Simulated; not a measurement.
The elements of this relaxed trial crystal are hidden behind letters.

```
lattice vectors (Å)
   6.5855    0.0000    0.0000
  -3.2927    5.7032    0.0000
   0.0000    0.0000    5.1451
fractional positions
X 0.6667 0.3333 0.4827
X 0.3333 0.6667 0.9827
Z 0.3194 0.1597 0.9961
Z 0.8403 0.1597 0.9961
Z 0.8403 0.6806 0.9961
Z 0.1597 0.3194 0.4961
Z 0.1597 0.8403 0.4961
Z 0.6806 0.8403 0.4961
Q 0.3043 0.1521 0.3653
Q 0.8479 0.1521 0.3653
Q 0.8479 0.6957 0.3653
Q 0.6667 0.3333 0.9230
Q 0.1521 0.3043 0.8653
Q 0.1521 0.8479 0.8653
Q 0.6957 0.8479 0.8653
Q 0.3333 0.6667 0.4230
```

The calculation used an electronic-structure code, DFT PBE, scalar-relativistic, plane waves, PAW. Cutoff 420 eV, Γ-centred 6×6×6 mesh (16-atom cell), Gaussian smearing of 0.02 eV, no spin polarisation.

* Space group: P6_3mc (No. 186)
* Conventional cell: a = 6.585 Å, c = 5.145 Å
* Volume per atom: 12.08 Å³
* Density: 5.36 g/cm³
* Energy over the elements: −1.324 eV/atom
* Gap on the 6×6×6 mesh of the 16-atom cell: 3.07 eV

Energies are uncorrected and count from the elements' standard states at the same level.

**Question.** X is a lanthanide, Z is a p-block element of period 3 and Q is a p-block element of period 2. Which elements are they?

**Answer.** X = Lu, Z = Al, Q = N, so the formula is LuAl3N4. Density times volume gives a mean mass of 5.36 × 12.08/1.6605 = 39.0 u per atom, and this set has 39.0 u. Lu has 4 N at 2.15–2.27 Å, 1 N at 2.88 Å and 12 Al at 3.19–3.30 Å; around Al lie 4 N at 1.90–2.02 Å, 6 Al at 3.15 Å, 4 Lu at 3.19–3.30 Å and 1 N at 3.25 Å; N on a site of symmetry m has 3 Al at 1.90 Å and 1 Lu at 2.15 Å; 1 more site not described. Other sets within the hints have nearly the same mass, so mass alone doesn't settle it; this one was computed.

Kohn–Sham gaps at this level usually fall short of measured ones. Symmetry constrained the relaxation, so the result can be a saddle point. Another cell of the same search, in Pmn2_1, lies 28 meV/atom lower, so this cell isn't the stable form at this level.

Timing: 3 of the runs behind this (PBE cell relaxation; inputs of 16 atoms) took 57 s to 10 min of wall time each, on one thread of Intel Xeon at 2.5 GHz (Skylake/Cascade Lake). Launch command: `dft run input.yaml --threads 1 --pin off --max-ram 2560MiB --backend cpu --events-out ev --progress --plain --runs-dir out`. The hosts were shared, and the program was a development build.
